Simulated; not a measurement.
The calculation used DFT PBE, scalar-relativistic, plane waves, PAW. Settings: cutoff 420 eV, Γ-centred meshes spaced at most about 0.3 Å⁻¹, and about 0.25 Å⁻¹ or finer for metals (2π included), Gaussian smearing. No spin polarisation.

These are static total energies at zero pressure.

Two relaxed structures of Hg2I:

A.

```xyz
6
Lattice="4.3460 0.0000 0.0000 -2.1730 3.7638 0.0000 0.0000 0.0000 12.2525" Properties=species:S:1:pos:R:3 pbc="T T T"
Hg    0.0000    2.5092    3.9594
Hg    2.1730    1.2546   10.0857
Hg    0.0000    0.0000    8.4182
Hg    0.0000    0.0000    2.2920
I     0.0000    2.5092   12.1273
I     2.1730    1.2546    6.0011
```

B.

```xyz
6
Lattice="2.0665 -6.2714 0.0000 2.0665 6.2714 0.0000 0.0000 0.0000 7.5983" Properties=species:S:1:pos:R:3 pbc="T T T"
Hg    0.0000    0.0000    0.0000
Hg    0.0000    0.0000    3.7991
Hg    2.0665    1.3604    5.6987
Hg    2.0665   -1.3604    1.8996
I     2.0665   -2.6626    5.6987
I     2.0665    2.6626    1.8996
```

Task: Which is lower in energy, and by how much?

Result: A is lower, by 42 meV/atom. A has space group P6_3mc (No. 186), 33.4 Å³/atom and no gap on its mesh; B has space group Cmcm (No. 63), 32.8 Å³/atom and no gap. Counting I atoms around Hg (those within 1.25 times the shortest such distance or 1.15 times the sum of covalent radii; the shortest distance is added where it is long for a bond; a slash parts the counts of unlike sites), A has Hg 3 from 3.2 Å/3 from 3.5 Å and B has Hg 2/6 from 3.9 Å. Both come from invented guesses. The lowest form computed isn't among them: it has space group P-3m1 (No. 164), 32.9 Å³/atom and lies 36 meV/atom below the best shown.

No dispersion correction is applied, so the spacing and binding between layers, chains or molecules are poorly described (Cmcm), and this can change margins and order among such cells. These runs have no spin–orbit coupling, which can matter for Hg and I. Cells relaxed within their symmetry can be saddle points. Some types were kept out of the candidates beforehand, so the set may lack a known form.
